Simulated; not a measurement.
The elements of this relaxed trial crystal are hidden behind letters.

```
lattice vectors (Å)
   3.0202    0.0000    0.0000
   0.0000    3.0202    0.0000
   0.0000    0.0000    8.5694
fractional positions
X 0.0000 0.0000 0.7599
X 0.5000 0.5000 0.0000
X 0.0000 0.0000 0.2401
X 0.5000 0.5000 0.5000
Z 0.0000 0.0000 0.0000
Q 0.5000 0.5000 0.2507
Q 0.0000 0.0000 0.5000
Q 0.5000 0.5000 0.7493
```

Method: DFT PBE, scalar-relativistic, plane waves, PAW. Cutoff 420 eV, Γ-centred 12×12×6 mesh (8-atom cell), Gaussian smearing of 0.10 eV, collinear spin.

* Space group: P4/mmm (No. 123)
* Conventional cell: a = 3.020 Å, c = 8.569 Å
* Volume per atom: 9.77 Å³
* Density: 5.38 g/cm³
* Energy over the elements: −2.16 eV/atom
* Gap on the 12×12×6 mesh of the 8-atom cell: 0 eV (a metal)
* Net moment per atom: 0.00 μB

Energies are uncorrected and count from the elements' standard states at the same level.

**Question.** X is a d-block element of period 4, Z is a p-block element of period 2 and Q is a p-block element of period 2. Which elements are they?

**Answer.** X = Ti, Z = N, Q = O, so the formula is Ti4NO3. Density times volume gives a mean mass of 5.38 × 9.77/1.6605 = 31.7 u per atom, and this set has 31.7 u. Around Ti on a site of symmetry 4mm lie 1 N at 2.06 Å and 5 O at 2.14–2.23 Å; N is surrounded by 6 Ti at 2.06–2.14 Å; O on a site of symmetry 4mm is surrounded by 6 Ti at 2.14–2.15 Å; 3 more sites not described. Other sets within the hints have nearly the same mass, so mass alone doesn't settle it; this one was computed.

A structure relaxed within its symmetry needn't be a true minimum. Another cell of Ti4NO3 relaxed alike, in P-6m2, lies 47 meV/atom lower, so this cell isn't the stable form at this level.

Wall-clock times with 8 atoms in the input, where recorded: PBE single point, 19 s; PBE cell relaxation (3 runs), 94 s to 6.3 min each. They ran on one thread of Intel Xeon 6975P-C (Granite Rapids). Launch command: `dft run input.yaml --threads 1 --pin off --max-ram 2560MiB --backend cpu --events-out ev --progress --plain --runs-dir out`. The times give a sense of scale, and aren't a controlled comparison. The hosts were shared, and the program was a development build.
